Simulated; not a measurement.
A trial cell of Sb2O3, before relaxation:

Space group P6_422 (No. 181). a = 9.618 Å, b = 9.618 Å, c = 6.103 Å, α = 90.00°, β = 90.00°, γ = 120.00°
```json
{"atom": "Sb", "site": "6h", "symmetry": ".2.", "x": "0.3128", "y": "0.0000", "z": "0.5000"}
{"atom": "O", "site": "3d", "symmetry": "222", "x": "0.5000", "y": "0.0000", "z": "0.5000"}
{"atom": "O", "site": "6i", "symmetry": "..2", "x": "0.1774", "y": "0.8226", "z": "0.6667"}
```

Method: DFT PBE, scalar-relativistic, plane waves, PAW. Cutoff 420 eV, Gaussian smearing, Γ-centred meshes. Cell and atoms relax first on a coarse mesh and then on a converged one. In between, the cell is made exact in the group found at 0.06 Å. The steps can't lower the symmetry of their start. No spin polarisation.

A guess keeps its type if space group and coordination stay and the shape of the cell changes little (axis ratios within about 15 %, angles within 6°); the volume may change.

Q: Does it keep its structure type, or change into something else?

A: It doesn't keep its type. The symmetry stays P6_422 (No. 181). The volume per atom grows by 9.7 %, from 32.6 to 35.8 Å³. The shortest distance goes from 1.80 Å (Sb–O) to 1.95 Å (Sb–O). The ratio c/a of the conventional cell changes by a factor of 2.21. Counting neighbours within 15 % of an atom's shortest distance, the start has O 2, Sb 3 and the end O 2, Sb 3. In detail, at the end Sb is surrounded by 1 O at 1.95 Å and 2 O at 2.07 Å; O on a site of symmetry 222 has 2 Sb at 1.95 Å; around O on a site of symmetry 2 lie 2 Sb at 2.07 Å.

```cif
data_structure
_symmetry_space_group_name_H-M 'P 1'
_symmetry_Int_Tables_number 1
_cell_length_a 7.6151
_cell_length_b 7.6151
_cell_length_c 10.6815
_cell_angle_alpha 90.000
_cell_angle_beta 90.000
_cell_angle_gamma 120.000
_cell_volume 536.43
loop_
_atom_site_label
_atom_site_type_symbol
_atom_site_fract_x
_atom_site_fract_y
_atom_site_fract_z
_atom_site_occupancy
Sb1 Sb 0.24415 0.00000 0.50000 1
Sb2 Sb 0.00000 0.24415 0.83333 1
Sb3 Sb 0.75585 0.75585 0.16667 1
Sb4 Sb 0.75585 0.00000 0.50000 1
Sb5 Sb 0.00000 0.75585 0.83333 1
Sb6 Sb 0.24415 0.24415 0.16667 1
O1 O 0.50000 0.00000 0.50000 1
O2 O 0.15951 0.84049 0.66667 1
O3 O 0.31901 0.15951 0.33333 1
O4 O 0.84049 0.15951 0.66667 1
O5 O 0.00000 0.50000 0.83333 1
O6 O 0.15951 0.31901 0.00000 1
O7 O 0.68099 0.84049 0.33333 1
O8 O 0.84049 0.68099 0.00000 1
O9 O 0.50000 0.50000 0.16667 1
```

The last run used a 6×6×4 mesh (in the run's order of axes) for its 15-atom cell and Gaussian smearing of 0.01 eV. These runs have no spin–orbit coupling, which can matter for Sb. Symmetry constrained the relaxation, so the result can be a saddle point.

Wall-clock times with 15 atoms in the input, where recorded: PBE single point, 28 s; PBE cell relaxation (2 runs), 8.4 to 21 min each. They ran on one thread of Intel Xeon Platinum 8375C (Ice Lake). Launch command: `dft run input.yaml --threads 1 --pin off --max-ram 2560MiB --backend cpu --events-out ev --progress --plain --runs-dir out`. Each time covers all that its run computed. The hosts were shared with other jobs. The program was a development build.
